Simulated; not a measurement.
## Structures of TlTe₂: which is lowest?

Plane-wave DFT with scalar-relativistic PAW potentials, cutoff 420 eV, Γ-centred meshes chosen by cell and gap, Gaussian smearing with energies taken to zero width. Every cell was relaxed (cell and atoms) in a run of its own, within the symmetry of its start. Functional: PBE.

Relaxed structures (starts from databases or built by putting these elements on another compound's sites):
A. P-3m1, 3 atoms in the computed cell, a = 5.211 Å, c = 4.485 Å; sites (symmetry × multiplicity) Tl -3m. × 1, Te 3m. × 2; start: built
B. I4_1/amd, 6 atoms in the computed cell, a = 5.018 Å, c = 18.970 Å; sites (symmetry × multiplicity) Tl -4m2 × 4, Te 2mm. × 8; start: built
C. I4/mmm, 3 atoms in the computed cell, a = 4.638 Å, c = 10.329 Å; sites (symmetry × multiplicity) Tl 4/mmm × 2, Te 4mm × 4; start: built

Question: Rank them by energy. Could pressure change the order?

Answer:
```tsv
structure	group	E − E(lowest) (meV/atom)	V (Å³/atom)	gap on mesh (eV)
C	I4/mmm	0.0	37.03	0.00
B	I4_1/amd	6.0	39.81	0.00
A	P-3m1	19.4	35.16	0.00
```

C is lowest, 6 meV/atom under B. A is denser by 1.87 Å³/atom, so pressure favours it: ΔE/ΔV, with ΔE in eV and 1 eV/Å³ = 160.2 GPa, gives about 1.7 GPa for equal enthalpy if both cells were rigid, a rough figure since the two compress differently. Other structures may lie lower than all of these, and vibrations aren't counted.

Spin-orbit coupling is left out, which matters for the bands of heavy elements. For Tl, Pb and Bi spin-orbit coupling shifts energies too.

Cost: 3 timed runs behind this (PBE cell relaxation; inputs of 3 to 6 atoms) needed 38 s to 5.6 min of wall time each, on one thread of Intel Xeon at 2.6 GHz (Ice Lake). Launch command: `dft run input.yaml --threads 1 --pin off --max-ram 2560MiB --backend cpu --events-out ev --progress --plain --runs-dir out`. The hosts were shared, and the program was a development build.
